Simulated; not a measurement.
# EuF2 (MoSi2 type): equation of state

The task here is to estimate one member of a computed series from the others.

Method: DFT PBE+U (U_eff = 6 eV on Eu 4f), scalar-relativistic, plane waves, PAW.

3 further runs of the same task are left out: 3 that didn't finish. Runs told in other sessions of the task aren't counted.

## The system as given

Symmetry: I4/mmm, No. 139, tetragonal system. Conventional cell: a = 3.445 Å, b = 3.445 Å, c = 7.472 Å, α = 90.00°, β = 90.00°, γ = 90.00°. Around Eu (site symmetry 4/mmm) lie 10 F at 2.55 to 2.71 Å. F (site symmetry 4mm) is surrounded by 5 F at 2.38 to 2.79 Å and 5 Eu at 2.55 to 2.71 Å.

Structure file:

```
CELL_PARAMETERS angstrom
-1.72272 1.72272 3.73587
1.72272 -1.72272 3.73587
1.72272 1.72272 -3.73587
ATOMIC_POSITIONS crystal
Eu 0.00000 0.00000 0.00000
F 0.34080 0.34080 0.00000
F 0.65920 0.65920 0.00000
```

An earlier run at PBE+U (U_eff = 6 eV on Eu 4f) left this cell at 14.783 Å³/atom and 0.10 GPa (10×10×10 mesh).

Volume factors to run: 0.980, 1.020, 0.960, 1.040, 1.070, 1.100, 0.945.

The first run:

input.yaml reads:

```yaml
crystal:
  lattice:
    - [-1.7111608987, 1.7111608987, 3.7107992935]
    - [1.7111608987, -1.7111608987, 3.7107992935]
    - [1.7111608987, 1.7111608987, -3.7107992935]
  atoms:
    - { symbol: Eu, position: [0.0, 0.0, 0.0], spin: 7.46 }
    - { symbol: F, position: [0.3408044979, 0.3408044979, 0.0] }
    - { symbol: F, position: [0.6591955021, 0.6591955021, 0.0] }
basis:
  ecutwfc: 420
  ecutrho_ratio: 4
kpoints:
  mp_grid: { grid: [10, 10, 10] }
hamiltonian:
  xc: pbe
  hubbard:
    sites:
      - { species: Eu, l: f, u_eff: 6.0, starting_ns: start.occupation_matrices }
    ns_hold: { iters: 6 }
scf:
  occupations: { method: gaussian, width: 0.05 }
  lower_state_search: "off"
output:
  forces: true
  stress: true
  eigenvalues: true
  populations: true
magnetization:
  spin_polarized: true
relax:
  f_tol: 0.01
  max_steps: 40
  cell: { stress_tol: 0.1, fix: [volume] }
```

The open shells start from the occupation matrices of the run at the neighbouring geometry (file start.occupation_matrices).

Run with:

```bash
$ dft run input.yaml --threads 2 --pin off --max-ram 2662MiB --backend cpu --events-out ev --progress --plain --runs-dir out
```

Among the steps run: Volume × 0.980; At 1.020 of the relaxed volume; Scaling the volume by 0.960; At 1.040 of the relaxed volume; Volume × 1.070; Volume × 1.100; Scaling the volume by 0.945.

One table of the session follows, with a row left open; its other results are not shown here.

It belongs to the step «The fit». 

```
volume (Å³/atom)  energy (meV/atom)  pressure (GPa)  gap (eV)  moment of atom 1 (μB)
          13.970              11.29            4.60      1.76                   6.77
          14.192               5.91            3.23      1.84                   6.78
          14.487               1.51            1.58      1.93                   6.78
          14.783               0.00            0.10      2.03                   6.79
          15.079               1.05           -1.20      2.11                   6.79
          15.374                  ?               ?         ?                      ?
          15.818              12.91           -3.83      2.32                   6.79
          16.261              25.18           -5.03      2.43                   6.80
```

Q: Estimate the row for volume (Å³/atom) = 15.374 from the others.

Worked estimate for «energy (meV/atom)». A straight line through the neighbours (15.079, 1.05) and (15.818, 12.91) gives 1.05 + (12.91 − 1.05) × (15.374 − 15.079) / (15.818 − 15.079) = 5.78; a parabola fitted to 4 rows on both sides gives 4.45.

The run gave: energy (meV/atom): 4.32; pressure (GPa): -2.35; gap (eV): 2.20; moment of atom 1 (μB): 6.79. In «energy (meV/atom)» the line misses by +1.46 and the parabola by +0.13.

Caveats from the session: Warnings in the runs' records: stability check not made.

Timing: 8 of the runs behind this (inputs of 3 atoms) took 34 to 53 s of wall time each (median 43 s), on 2 threads of Arm Neoverse V2. The hosts were shared, so the times are rough. The program was a development build.
